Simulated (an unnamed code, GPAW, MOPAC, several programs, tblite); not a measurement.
**What each method gives for CaFCl (Janus 2H monolayer)**

CaFCl as a Janus 2H monolayer, relaxed with r2SCAN in the unnamed code, was computed with several methods. In-plane lattice: a = 3.631 Å, b = 3.631 Å, γ = 120.0°; thickness between the outer nuclei 2.80 Å. Ca is surrounded by 3 F at 2.35 Å and 3 Cl at 2.72 Å; F is surrounded by 3 Ca at 2.35 Å and 1 Cl at 2.80 Å; Cl is surrounded by 3 Ca at 2.72 Å and 1 F at 2.80 Å. Values at 0 K without nuclear motion; spin polarisation is off, and the phase may be a hypothetical one.

```
Ca F Cl
1.0
     3.63132    0.00000    0.00000
    -1.81566    3.14482    0.00000
     0.00000    0.00000   29.96617
Ca F Cl
1 1 1
Cartesian
  0.0000 2.0965 9.2226
  1.8157 1.0483 10.2901
  1.8157 1.0483 7.4873
```
The sheet repeats along a and b alone.

Gaps and times are for a single point on this cell. Times are rough, from shared hosts (Arm Neoverse V1), and each method has its own mesh and cell size. PM6 (MOPAC), PM7 (MOPAC), GFN1-xTB (tblite), GFN2-xTB (tblite) treat a cluster of cells at its zone centre, which samples few k points: where these miss a band edge, the gap comes out too large for that reason alone. Gaps from k meshes are read at a limited set of points (mesh, symmetry points, PBE's band edges), so each method's own least gap may be somewhat smaller. xTB and the PM methods were fitted mostly to molecules, and can miss a solid's gap by electronvolts. Minimal bases can be far off for gaps. GLLB-SC's gap includes the derivative discontinuity. d marks a direct gap, i an indirect one (no mark: not told apart).

| method | kind | gap (eV) | atoms computed | processor time |
| --- | --- | --- | --- | --- |
| PM6 (MOPAC) | semi-empirical | 8.68 | 27 | – |
| PM7 (MOPAC) | semi-empirical | 5.96 | 27 | – |
| GFN1-xTB (tblite) | tight binding | 2.78 | 27 | – |
| GFN2-xTB (tblite) | tight binding | 2.97 | 27 | – |
| light PBE (260 eV and a coarse mesh) | light plane-wave | 4.59 d | 3 | 3.9 s |
| PBE/single zeta (GPAW) | small basis | 4.58 i | 3 | – |
| PBE | semilocal | 4.63 d | 3 | 16 s |
| r2SCAN | semilocal | 5.18 i | 3 | 38 s |
| GLLB-SC (GPAW) | model potential | 8.52 | 3 | – |

Against r2SCAN (5.18 eV) and with closed or daggered gaps left aside, the nearest gap at the points sampled is that of PBE (-0.55 eV) and the farthest that of PM6 (MOPAC) (+3.50 eV). r2SCAN is only a yardstick of convenience: semilocal gaps usually lie below measured ones, which GLLB-SC and hybrids aim to mend.
